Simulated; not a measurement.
CsBr in the zincblende structure (r2SCAN geometry), in the program:

```
CELL_PARAMETERS angstrom
0.00000 4.09177 4.09177
4.09177 0.00000 4.09177
4.09177 4.09177 0.00000
ATOMIC_POSITIONS crystal
Cs 0.00000 0.00000 0.00000
Br 0.25000 0.25000 0.25000
```

G0W0@PBE with 751 empty bands, a screening cutoff of 180 eV and a 4×4×4 mesh (PAW, contour deformation) gives 6.688 eV over the mesh points, from a PBE gap of 3.969 eV; it sums over 759 bands with 749 plane waves in the screening and a wave cutoff of 420 eV. The G0W0 figures hold for the stated bands, cutoff and mesh and aren't extrapolated. Spin-unpolarised throughout. Whether this structure exists isn't addressed.

Q: Estimate the gap with starting point HSE06.

A: 7.199 eV (+0.511 eV), from a Kohn-Sham gap of 5.029 eV.

Q: Estimate the gap with empty bands 311, screening cutoff 100 eV.

A: 6.514 eV (-0.174 eV), from a Kohn-Sham gap of 3.969 eV.

Q: Estimate the gap with starting point PBE0.

A: 7.423 eV (+0.735 eV), from a Kohn-Sham gap of 5.758 eV.

Q: Another run gave a Kohn-Sham gap of 4.556 eV and a G0W0 gap of 6.972 eV, summing over 759 bands with 749 plane waves in the screening and a wave cutoff of 500 eV. What was changed?

A: Starting point r2SCAN, with them a wave cutoff of 500 eV. The Kohn-Sham gap has moved while bands and screening basis stay; the higher wave cutoff is that of a meta-GGA.

Spin-orbit coupling is left out.

Time and hardware: 5 timed runs behind this (inputs of 2 atoms) took 30 to 68 s of wall time each (median 50 s), on one NVIDIA H100 GPU, with 2 threads of AMD EPYC 7R13 (Zen 3). The hosts were shared, and the program was a development build.
